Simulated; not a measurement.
## An added F started as a split pair with a F atom in rocksalt LiF, 65 atoms, charge −1

All numbers come from an electronic-structure code (PAW, plane waves, no spin–orbit coupling) at the single k point (¼, ¼, ¼) without its symmetry partners. The atoms were relaxed with PBEsol in a fixed cell; other functionals are single points on those atoms unless said otherwise. The valence top and gap of the host come from its small cell on a dense mesh, with the band extrema sought between the mesh points, lined up by the mean potential, PBEsol gap 9.05 eV, HSE06 gap 11.54 eV, r²SCAN gap 10.20 eV. The charge correction uses an assumed dielectric constant of 9.0.

Relaxed structure:

```
F Li
1.0
     8.01519    0.00000    0.00000
     0.00000    8.01519    0.00000
     0.00000    0.00000    8.01519
F Li
33 32
Direct
  0.24965 0.00012 0.00023
  0.24968 0.00042 0.50048
  0.24966 0.50039 0.00053
  0.16838 0.41986 0.41952
  0.74965 0.00032 0.00044
  0.74946 0.00013 0.50047
  0.74947 0.50036 0.00025
  0.74971 0.50041 0.50050
  0.99986 0.25054 0.99661
  0.97521 0.22541 0.51336
  0.99561 0.75455 0.00017
  0.99987 0.75028 0.50051
  0.50387 0.24629 0.00040
  0.49950 0.25045 0.50043
  0.49942 0.75015 0.00423
  0.52332 0.77464 0.48825
  0.00016 0.99711 0.25098
  0.99610 0.99995 0.75420
  0.97544 0.51302 0.22450
  0.99976 0.50042 0.75070
  0.50335 0.00046 0.24684
  0.49912 0.00357 0.74990
  0.49957 0.50029 0.25025
  0.52322 0.48842 0.77576
  0.26208 0.22640 0.22488
  0.24973 0.25039 0.75077
  0.24963 0.75031 0.25020
  0.23795 0.77361 0.77521
  0.74665 0.25090 0.25114
  0.74942 0.24675 0.75405
  0.74957 0.75407 0.24702
  0.75262 0.74978 0.74974
  0.32910 0.57883 0.57956
  0.99908 0.00326 0.00348
  0.99448 0.99706 0.50079
  0.99413 0.50049 0.99663
  0.98885 0.50593 0.50772
  0.50025 0.99746 0.99741
  0.50474 0.00349 0.50009
  0.50516 0.50020 0.00410
  0.51072 0.49519 0.49344
  0.24969 0.24480 0.99677
  0.25446 0.23988 0.50744
  0.24960 0.75585 0.00387
  0.24543 0.76105 0.49402
  0.75254 0.24974 0.00345
  0.74678 0.24496 0.50090
  0.74678 0.75099 0.99745
  0.75232 0.75561 0.49997
  0.24981 0.99792 0.24511
  0.24951 0.00259 0.75570
  0.25325 0.50407 0.23761
  0.24629 0.49700 0.76328
  0.75274 0.00341 0.25007
  0.74658 0.99730 0.75082
  0.74718 0.50065 0.24492
  0.75196 0.50007 0.75588
  0.02230 0.27352 0.27359
  0.99410 0.24467 0.74903
  0.99421 0.74849 0.24488
  0.00159 0.75589 0.75592
  0.49775 0.24473 0.24485
  0.50506 0.25233 0.75599
  0.50506 0.75596 0.25189
  0.47737 0.72741 0.72762
```

Chemical potentials μ are those of reference phases of the elements at zero temperature by the same functional (the usual solids, diamond for C, grey Sn, and the molecules H2, N2, O2, F2, Cl2, Br2 and S8).

| functional | E(defect) − E(host) − Σ nμ + q·E_VBM (eV) | monopole (eV) | alignment (eV) | formation energy at E_F = VBM (eV) | moment (μB) | wall time, shared host |
| --- | --- | --- | --- | --- | --- | --- |
| PBEsol | 4.04 | 0.28 | 0.04 | 4.36 | 0 (no spin) | 20 s on NVIDIA H100 (relaxation) |
| HSE06 | 5.55 | 0.28 | 0.04 | 5.87 | 0 (no spin) | 24 s on NVIDIA H100 |
| r²SCAN | 4.36 | 0.28 | 0.05 | 4.69 | 0 (no spin) | 13 s on NVIDIA H100 |

**Question.** How does the monopole term follow by hand for this cubic cell?

**Answer.** q²·α·e²/(4πε₀)/(2εL) with the Madelung constant α = 2.837 and e²/4πε₀ = 14.40 eV·Å: 1 × 2.837 × 14.40 / (2 × 9.0 × 8.015) = 0.28 eV.

HSE06 one-electron levels near the gap (the ten most localised at most), from the host's valence top, not corrected for the charge's images:

```tsv
level (eV)	spin	filling	atoms sharing it	element of the atom with most weight
1.13	both	2.00	6.5	F
1.14	both	2.00	6.5	F
2.03	both	2.00	3.2	F
```

r²SCAN one-electron levels near the gap (the ten most localised at most), from the host's valence top, not corrected for the charge's images:

```csv
level (eV),spin,filling,atoms sharing it,element of the atom with most weight
0.72,both,2.00,10.4,F
0.73,both,2.00,7.2,F
0.73,both,2.00,7.3,F
1.18,both,2.00,6.2,F
1.19,both,2.00,6.2,F
2.08,both,2.00,3.1,F
```

All elements are taken at their own reference at once; growth conditions shift these energies, within the limits that competing phases set.

One k point and a cell of this size can leave errors of several tenths of an eV in such numbers.
